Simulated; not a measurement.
Method: DFT PBE, scalar-relativistic, plane waves, PAW. All cells share a 420 eV cutoff and Γ-centred k meshes spaced at most about 0.3 Å⁻¹ (about 0.25 or finer for metals, 2π included). No spin polarisation.

Each guess is relaxed in cell and atoms at zero pressure, on a coarse mesh first where it starts far from rest and then on a converged one. The steps can't lower the symmetry of the start, but it can rise. Energies are static (0 K, no zero-point motion).

Two unrelaxed guesses for InBiTe₃:

A.

Space group P4mm (No. 99). a = 4.915 Å, b = 4.915 Å, c = 6.230 Å, α = 90.00°, β = 90.00°, γ = 90.00°
```
atom  site  symmetry       x       y       z
  In    1a       4mm  0.0000  0.0000  0.0000
  Bi    1b       4mm  0.5000  0.5000  0.6800
  Te    1b       4mm  0.5000  0.5000  0.1201
  Te    2c      2mm. 0.0000  0.5000  0.5209
```

B.

Space group P-6m2 (No. 187). a = 4.263 Å, b = 4.263 Å, c = 10.518 Å, α = 90.00°, β = 90.00°, γ = 120.00°
```
atom  site  symmetry       x       y       z
  In    1b      -6m2  0.0000  0.0000  0.5000
  Bi    1d      -6m2  0.3333  0.6667  0.5000
  Te    2h       3m. 0.3333  0.6667  0.1828
  Te    1a      -6m2  0.0000  0.0000  0.0000
```

Question: Where do they end, and which end is lower?

Answer: A ends lower, by 256 meV/atom. A: P4mm at 30.1 Å³/atom → P4mm at 39.5 Å³/atom; B: P-6m2 at 33.1 Å³/atom → P-6m2 at 42.1 Å³/atom. Counting Te atoms around Bi and In (those within 1.25 times the shortest such distance or 1.15 times the sum of covalent radii, 1.27 where that leaves under three; a plus sign parts nearer from farther groups; the shortest distance is added where it exceeds 1.18 times the sum of covalent radii), the end of A has In 8 from 3.5 Å, Bi 1+4 and the end of B has In 8 from 4.3 Å, Bi 2. End of A. Conventional cell: a = 4.760 Å, c = 8.720 Å. Around In lie 4 Te at 3.47 Å and 4 Te at 3.73 Å; Bi is surrounded by 1 Te at 2.91 Å and 4 Te at 3.18 Å; Te on a site of symmetry 4mm has 1 Bi at 2.91 Å and 4 In at 3.47 Å; 1 more site not described. End of B. Conventional cell: a = 5.111 Å, c = 9.307 Å. In has 3 Bi at 2.95 Å; Bi has 3 In at 2.95 Å and 2 Te at 3.12 Å; Te on a site of symmetry 3m is surrounded by 1 Te at 3.07 Å, 1 Bi at 3.12 Å and 3 Te at 3.33 Å; 1 more site not described.

Ends held by symmetry can be saddle points. Neither end is the lowest form computed: that has space group P4mm (No. 99) and lies 111 meV/atom below the better end. Even the lowest of the cells shown lies +0.08 eV/atom against the elements. Spin–orbit coupling, which can matter for Bi and Te, is left out. Some structure types and database cells were kept out of the candidates from the start, so a known form may be missing.
